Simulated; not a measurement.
Here is an unrelaxed guess for PrBr₃.

```
Pr Br
1.0
     0.00000    3.96797    3.96797
     3.96797    0.00000    3.96797
     3.96797    3.96797    0.00000
Pr Br
1 3
Direct
  0.00000 0.00000 0.00000
  0.25000 0.25000 0.25000
  0.75000 0.75000 0.75000
  0.50000 0.50000 0.50000
```

The calculation used DFT PBE, scalar-relativistic, plane waves, PAW, and for the lanthanide a 4f-in-core norm-conserving potential. Settings: cutoff 660 eV, Γ-centred mesh 4×4×4 on the computed 4-atom cell, Gaussian smearing of 0.10 eV; no spin polarisation.

Formation energies are uncorrected and refer to the elements' standard structures at the same level. The references include crystalline Br.

Problem. What does a single point on this coarse mesh give?

Solution. The pressure is -5.3 GPa (it wants to contract), the largest force is 0.00 eV/Å (symmetry fixes the atoms), and the energy is −1.36 eV/atom against the elements. The shortest distance is 3.44 Å.

Problem. Is it a good guess?

Solution. A fair one: relaxing gains about 0.08 eV/atom in 7 ionic steps and ends at −1.442 eV/atom on the finer mesh. The symmetry stays Fm-3m (No. 225). The end has the BiF3 (D0_3) type. The volume per atom shrinks by 14.1 %, from 31.2 to 26.8 Å³. The shortest distance goes from 3.44 Å (Pr–Br and Br–Br) to 3.27 Å (Pr–Br and Br–Br). Conventional cell: a = 7.545 Å. Pr has 8 Br at 3.27 Å and 6 Br at 3.77 Å; around Br on a site of symmetry -43m lie 4 Br at 3.27 Å, 4 Pr at 3.27 Å and 6 Br at 3.77 Å; around Br on a site of symmetry m-3m lie 8 Br at 3.27 Å and 6 Pr at 3.77 Å.

The last run used a 6×6×6 mesh for its 4-atom cell and Gaussian smearing of 0.02 eV. The reference form of Br is held partly by dispersion forces, which this level lacks. The relaxation can't lower the symmetry of the start, and the grade says only how near the guess is to its own end. A structure relaxed within its symmetry needn't be a true minimum. Another cell of PrBr3 relaxed alike, in Cc, lies 0.41 eV/atom lower, so this cell isn't the stable form at this level.

The lanthanide is trivalent by construction, without f bands, f moments or other valences. The reference runs of the other elements, and any phases without the lanthanide, used 420 eV, which shifts energies against them by under 10 meV/atom. The lanthanide's reference is the lowest of its hcp, dhcp and fcc cells.

Wall-clock times, where recorded: PBE single point (4 atoms), 3.7 s; PBE cell relaxation (3 runs, 4 to 8 atoms), 11 s to 1.9 min each. They ran on one thread of Intel Xeon at 2.7 GHz. Launch command: `dft run input.yaml --threads 1 --pin off --max-ram 2560MiB --backend cpu --events-out ev --progress --plain --runs-dir out`. The times give a sense of scale, and aren't a controlled comparison. The hosts were shared with other jobs. The program was a development build.
